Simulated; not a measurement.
## BaBiO3: 137Ba nuclear quadrupole resonance

Cell: a COD entry, ions relaxed with PBE at fixed cell.

Space group C2/m (No. 12); a = 10.6206, b = 6.1322, c = 6.1851 Å, β = 125.39°.

| site | Wyckoff | site symmetry | x | y | z |
| --- | --- | --- | --- | --- | --- |
| Ba | 4i | m | 0.2493 | 0.0000 | 0.7411 |
| Bi3 | 2a | 2/m | 0.0000 | 0.0000 | 0.0000 |
| Bi4 | 2d | 2/m | 0.5000 | 0.0000 | 0.5000 |
| O5 | 4i | m | 0.2593 | 0.0000 | 0.1786 |
| O7 | 8j | 1 | 0.4550 | 0.7564 | 0.6949 |

One atom of each set is listed; the run and its k-mesh use a cell of 10 atoms with edges of 6.13, 6.13, 6.19 Å.

Level of theory: DFT, r2SCAN, plane waves and PAW, scalar-relativistic, 500 eV cutoff, Γ-centred 9×9×9 k-points, Fermi–Dirac smearing 0.05 eV.

137Ba: I = 3/2, Q = 236.0 mb (year-2017 value). Static lattice, zero field.

**Question.** At which frequencies do the 137Ba NQR lines lie?

**Answer.** For I = 3/2 there is one line, ν = (|C_Q|/2)(1 + η²/3)^½.

```csv
site,atoms,V_zz (10²¹ V/m²),C_Q (MHz),η,line frequencies (MHz)
Ba,2,-7.68,-43.8,0.63,23.3
```

**Question.** And for ¹³⁵Ba (I = 3/2, Q = 153.0 mb) on Ba?

**Answer.** C_Q scales with Q to -28.4 MHz, with lines at 15.1 MHz.

At Ba V_zz points along its shortest bond, to O (within 1°).

Without spin–orbit coupling (the program notes it for Ba) the gradients can shift by some per cent, and by up to a factor of two, as the program warns. With a gap of 0.3 eV under a smearing of 0.05 eV the band edges are partly filled, so small gradients can hang on the smearing and the k-mesh.

Run time: the run behind this (10 atoms in its input) took 23 s (wall time) on 4 threads of AMD EPYC 9R45 (Zen 5), with a peak memory of 2.1 GiB. The command was `dft run input.yaml --threads 4 --pin off --max-ram 8192MiB --backend cpu --events-out ev --progress --plain --runs-dir out`. The host was shared, so the time is rough. The program was a development build.
